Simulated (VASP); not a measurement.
Runs of VASP 6.6.1 on Nb. The cell holds a slab with vacuum, 11 atoms: a = 3.310 Å, b = 3.310 Å, c = 31.550 Å, α = 90.00°, β = 90.00°, γ = 90.00°. The cell was built by a generator and needn't be a form met in nature.

```csv
task,level,potentials or basis,cell,gap on the mesh (eV),largest force (eV/Å)
work function,PBE,"VASP PAW PBE potentials, release 64 (Nb_sv)",as given,none,0.01
work function,LDA,"VASP PAW LDA potentials, release 64 (Nb_sv)",as given,none,0.68
relaxation of the atoms,PBE,"VASP PAW PBE potentials, release 64 (Nb_sv)",atoms relaxed,none,0.01
work function,PBEsol,"VASP PAW PBE potentials, release 64 (Nb_sv)",as given,none,(a)
```

Alike in all rows: no spin polarisation; k mesh 12 × 12 × 1; cutoff (eV) 520; smearing methfessel-paxton 0.1 eV.

Fill in the values left out.

(a) 0.41.

Caveats: the PAW data sets were made with another functional, which shifts forces and pressure a little (some runs).

A k mesh can miss the band edges, and the runs leave out spin-orbit coupling on Nb.

A gap of «none» marks a metal or a gap under the smearing width.

Time and hardware: 4 timed runs behind this took 9.2 to 43 min of wall time each, on 8 MPI ranks of Intel Xeon Platinum 8559C (Emerald Rapids). For example: PBE relaxation, 43 min. Launch command: `mpirun -np 8 vasp_std > vasp.out`. The hosts were shared with other jobs, which can slow a run.
